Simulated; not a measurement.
Method: DFT PBE, scalar-relativistic, plane waves, PAW. Each cell gets a short relaxation within its symmetry: 420 eV, a coarse mesh through Γ, smearing of 0.2 eV, at most 16 steps to 0.08 eV/Å and 0.8 GPa. No spin polarisation. Energies are free energies per atom, good to about 0.1 eV/atom between metallic cells, end volumes are rough, and groups of ends are read at 0.1 Å.

Two unrelaxed guesses for Si₆Ru:

A.

```
CELL_PARAMETERS angstrom
2.73792 1.58074 4.68203
-2.73792 1.58074 4.68203
0.00000 -3.16148 4.68203
ATOMIC_POSITIONS crystal
Si 0.50000 0.50000 0.00000
Si 0.00000 0.50000 0.50000
Si 0.50000 0.00000 0.50000
Si 0.00000 0.00000 0.50000
Si 0.50000 0.00000 0.00000
Si 0.00000 0.50000 0.00000
Ru 0.00000 0.00000 0.00000
```

B.

```
CELL_PARAMETERS angstrom
4.67205 0.00000 0.00000
-2.33603 4.04612 0.00000
0.00000 0.00000 6.25312
ATOMIC_POSITIONS crystal
Si 0.52772 0.00000 0.15781
Si 0.00000 0.52772 0.15781
Si 0.47228 0.47228 0.15781
Si 0.52772 0.00000 0.84219
Si 0.00000 0.52772 0.84219
Si 0.47228 0.47228 0.84219
Ru 0.00000 0.00000 0.00000
```

Question: Which is lower as given, and which after relaxing?

Answer: As given, A is lower by 1.04 eV/atom. Relaxed, B is lower by 0.17 eV/atom, so the order turns round. A goes from R-3m at 17.4 Å³/atom to Fm-3m at 14.8 Å³/atom and gains 0.11 eV/atom. B goes from P-62m at 16.9 Å³/atom to P-62m at 15.6 Å³/atom and gains 1.32 eV/atom. The closest pair in A goes from Si–Ru and Si–Si at 2.74 Å to Si–Ru and Si–Si at 2.62 Å. The closest pair in B goes from Si–Si at 1.97 Å to Si–Ru at 2.39 Å. At the end: counting Si atoms around Ru (those within 1.25 times the shortest such distance or 1.15 times the sum of covalent radii), A has Ru 12 and B has Ru 6. B holds Si–Si pairs (shortest 2.43 Å); in A the shortest Si–Si distance is 2.62 Å, near bonding range too.

Time and hardware: of two of the runs behind this (PBE cell relaxation; inputs of 7 atoms), the shorter took 18 s of wall time and the longer 43 s, on one thread of AMD EPYC 7R43 (Zen 3). Launch command: `dft run input.yaml --threads 1 --pin off --max-ram 2560MiB --backend cpu --events-out ev --progress --plain --runs-dir out`. The hosts were shared, so the times are rough. The program was a development build.
